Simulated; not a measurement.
Start of a relaxation of Te:

```
Te
1.0
     0.00000    2.80082    4.78193
     2.73191    0.00000    4.78193
     2.73191    2.80082    0.00000
Te
3
Direct
  0.50000 0.50000 0.50000
  0.00000 0.50000 0.00000
  0.50000 0.00000 0.50000
```

Level of theory: DFT PBE, scalar-relativistic, plane waves, PAW. Cutoff 420 eV, Gaussian smearing, Γ-centred meshes. Cell and atoms relax first on a coarse mesh and then on a finer one. In between, the cell is made exact in the group found at 0.06 Å. In metals the finer mesh still leaves noise of several meV/atom or more. The steps can't lower the symmetry of their start. No spin polarisation.

A guess keeps its type if space group and coordination stay and the shape of the cell changes little (axis ratios within about 15 %, angles within 6°); the volume may change.

Question: Does it keep its structure type, or change into something else?

Answer: It keeps its type. The symmetry stays Fmmm (No. 69). The volume per atom grows by 45.7 %, from 24.4 to 35.5 Å³. The shortest distance goes from 2.73 Å (Te–Te) to 3.09 Å (Te–Te). Counting neighbours within 15 % of an atom's shortest distance, the start has Te 4/6 and the end Te 4/6.

Energies count from the standard state of Te at the same level.

Question: At what energy does it end?

Answer: +0.15 eV/atom. It lies above the standard state, so it could only be metastable.

The last run used a 12×12×12 mesh for its 3-atom cell and Gaussian smearing of 0.10 eV. Spin–orbit coupling, which can matter for Te, is left out. The reference form of Te is held partly by dispersion forces, which this level lacks. Symmetry constrained the relaxation, so the result can be a saddle point. Another cell of Te relaxed alike, in I4_1/amd, lies 16 meV/atom lower, so this cell isn't the stable form at this level.

In counts of neighbours, a slash parts the counts of unlike sites.

Wall time of the runs, where recorded: PBE single point (3 atoms), 1.4 s; PBE cell relaxation (3 runs, 3 to 6 atoms), 17 s to 4 min each. They ran on one thread of AMD EPYC 9R45 (Zen 5) or Arm Neoverse V1. Launch command: `dft run input.yaml --threads 1 --pin off --max-ram 2560MiB --backend cpu --events-out ev --progress --plain --runs-dir out`. Each time covers all that its run computed. The hosts were shared, and the program was a development build.
